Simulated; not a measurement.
The calculation used DFT PBE, scalar-relativistic, plane waves, PAW. Cutoff 420 eV, Γ-centred meshes of about 0.25 Å⁻¹ or finer for metals and 0.3 Å⁻¹ for insulators (2π included), Gaussian smearing. No spin polarisation.

All energies are static (0 K, no zero-point motion).

Compare these two cells of Al5Ga, each relaxed at this level.

A.

```
Al Ga
1.0
     2.53474   -4.26523    0.00000
     2.53474    4.26523    0.00000
    -1.70652    0.00000    4.64797
Al Ga
5 1
Direct
  0.00000 0.00000 0.50000
  0.66803 0.33197 0.50000
  0.33197 0.66803 0.50000
  0.16638 0.83362 0.00000
  0.83362 0.16638 0.00000
  0.50000 0.50000 0.00000
```

B.

```
Al Ga
1.0
     2.88104    0.00000    0.00000
    -1.44052    2.49505    0.00000
     0.00000    0.00000   14.00787
Al Ga
5 1
Cartesian
  1.4405 0.8317 11.6409
  0.0000 1.6634 9.3292
  0.0000 1.6634 2.3670
  1.4405 0.8317 4.6786
  0.0000 0.0000 7.0039
  0.0000 0.0000 0.0000
```

Problem. Which arrangement of the elements on these sites is preferred, and by what margin?

Solution. B is lower, by 14 meV/atom. The two share one framework of sites and differ in which element sits where. A has Al and Ga ordered on fcc sites, space group C2/m (No. 12), 16.8 Å³/atom and no gap on its mesh; B has Al and Ga ordered on fcc sites, space group P-3m1 (No. 164), 16.8 Å³/atom and no gap. Counting all near atoms (those within 1.25 times the shortest distance at each site), A and B both have Al 12, Ga 12. Both come from trial cells of a structure search.

The k mesh leaves some 4 meV/atom of noise in the energy of each metallic cell. With atoms moved at random, B came back. A had no clear such test and can be a saddle point.

Wall-clock times, where recorded: PBE cell relaxation (2 runs, 6 atoms), 34 s to 1.8 min each on one thread; PBE phonon run, 6.2 min on 3 threads. They ran on Arm Neoverse V2. Launch command of the longest: `dft run input.yaml --threads 3 --pin off --max-ram 7680MiB --backend cpu --events-out ev --progress --plain --runs-dir out`. Each time covers all that its run computed. The hosts were shared, so the times are rough. The program was a development build.
